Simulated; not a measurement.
**A Sr vacancy in cubic perovskite SrHfO3, 39 atoms, charge −2**

All numbers come from an electronic-structure code (PAW, plane waves, no spin–orbit coupling) at the single k point (¼, ¼, ¼) without its symmetry partners. The atoms were relaxed with PBEsol in a fixed cell; other functionals are single points on those atoms unless said otherwise. The valence top and gap of the host come from its small cell on a dense mesh, with the band extrema sought between the mesh points, lined up by the mean potential, PBEsol gap 3.72 eV, HSE06 (atoms relaxed with HSE06) gap 5.38 eV. The charge correction uses an assumed dielectric constant of 26.

Cell: a = 8.211 Å, b = 8.211 Å, c = 8.211 Å, α = 90.00°, β = 90.00°, γ = 90.00°.

Nearest atoms after relaxation, from the placed atom (for vacancies from the middle of the vacant sites): O at 2.70 Å, O at 2.70 Å, O at 2.72 Å, O at 3.05 Å, O at 3.05 Å, O at 3.06 Å, O at 3.07 Å, O at 3.10 Å.

Chemical potentials μ are those of reference phases of the elements at zero temperature by the same functional (the usual solids, diamond for C, grey Sn, and the molecules H2, N2, O2, F2, Cl2, Br2 and S8).

```csv
functional,E(defect) − E(host) − Σ nμ + q·E_VBM (eV),monopole (eV),alignment (eV),formation energy at E_F = VBM (eV),moment (μB),"wall time, shared host"
PBEsol,5.18,0.38,1.53,7.09,0 (no spin),4.3 s on NVIDIA GB200 (relaxation)
```

(1) Estimate the formation energy and moment that HSE06 (atoms relaxed with HSE06) gives on these atoms.

(2) How does the monopole term follow by hand for this cubic cell?

All elements are taken at their own reference at once; growth conditions shift these energies, within the limits that competing phases set.

The ideal cubic host may itself distort, and that gain is in these energies.

One k point and a cell of this size can leave errors of several tenths of an eV in such numbers.

## Answers

(1) 8.99 eV at E_F = VBM (7.12 eV before the monopole term 0.38 eV and the alignment 1.49 eV), moment 0 (no spin).

(2) q²·α·e²/(4πε₀)/(2εL) with the Madelung constant α = 2.837 and e²/4πε₀ = 14.40 eV·Å: 4 × 2.837 × 14.40 / (2 × 26 × 8.211) = 0.38 eV.
